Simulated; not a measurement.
The calculation used DFT PBE, scalar-relativistic, plane waves, PAW. All cells share a 420 eV cutoff and Γ-centred k meshes spaced at most about 0.3 Å⁻¹ (about 0.25 or finer for metals, 2π included). No spin polarisation.

All energies are static (0 K, no zero-point motion).

Two relaxed structures of Mg3CdSe4:

A.

Space group Pm-3m (No. 221). a = 5.581 Å, b = 5.581 Å, c = 5.581 Å, α = 90.00°, β = 90.00°, γ = 90.00°
| atom | site | symmetry | x | y | z |
| --- | --- | --- | --- | --- | --- |
| Mg | 3d | 4/mm.m | 0.5000 | 0.0000 | 0.0000 |
| Cd | 1b | m-3m | 0.5000 | 0.5000 | 0.5000 |
| Se | 3c | 4/mm.m | 0.0000 | 0.5000 | 0.5000 |
| Se | 1a | m-3m | 0.0000 | 0.0000 | 0.0000 |

B.

Space group P4/mmm (No. 123). a = 3.940 Å, b = 3.940 Å, c = 11.169 Å, α = 90.00°, β = 90.00°, γ = 90.00°
```json
{"atom": "Mg", "site": "2h", "symmetry": "4mm", "x": "0.5000", "y": "0.5000", "z": "0.2534"}
{"atom": "Mg", "site": "1b", "symmetry": "4/mmm", "x": "0.0000", "y": "0.0000", "z": "0.5000"}
{"atom": "Cd", "site": "1a", "symmetry": "4/mmm", "x": "0.0000", "y": "0.0000", "z": "0.0000"}
{"atom": "Se", "site": "2g", "symmetry": "4mm", "x": "0.0000", "y": "0.0000", "z": "0.2557"}
{"atom": "Se", "site": "1d", "symmetry": "4/mmm", "x": "0.5000", "y": "0.5000", "z": "0.5000"}
{"atom": "Se", "site": "1c", "symmetry": "4/mmm", "x": "0.5000", "y": "0.5000", "z": "0.0000"}
```

**Question.** Which placement of the atoms is lower in energy, and by how much?

**Answer.** They are level within the accuracy (3 meV/atom apart, with B the lower in these runs). The two share one framework of sites and differ in which element sits where. A has Mg and Cd ordered on rock salt sites, space group Pm-3m (No. 221), 21.7 Å³/atom and no gap on its mesh; B has Mg and Cd ordered on rock salt sites, space group P4/mmm (No. 123), 21.7 Å³/atom and a gap of 0.39 eV. Counting Se atoms around Cd and Mg (those within 1.25 times the shortest such distance or 1.15 times the sum of covalent radii), A and B both have Mg 6, Cd 6. In A, around Mg lie 6 Se at 2.79 Å; Cd has 6 Se at 2.79 Å; Se on a site of symmetry 4/mmm is surrounded by 2 Cd at 2.79 Å and 4 Mg at 2.79 Å; 1 more site not described. In B, Mg on a site of symmetry 4mm is surrounded by 6 Se at 2.75–2.83 Å; around Cd lie 6 Se at 2.79–2.86 Å; around Se on a site of symmetry 4mm lie 5 Mg at 2.73–2.79 Å and 1 Cd at 2.86 Å; 3 more sites not described. Both come from invented guesses. The lowest form computed isn't among them: it has Mg and Cd ordered on zinc blende sites, space group P-4m2 (No. 115), 27.6 Å³/atom and lies 58 meV/atom below the best shown.

For metals, differences of a few meV/atom aren't resolved. Kohn–Sham gaps at this level usually fall short of measured ones. The zero gap of Pm-3m may come from the functional, which often closes small gaps. Cells relaxed within their symmetry can be saddle points.
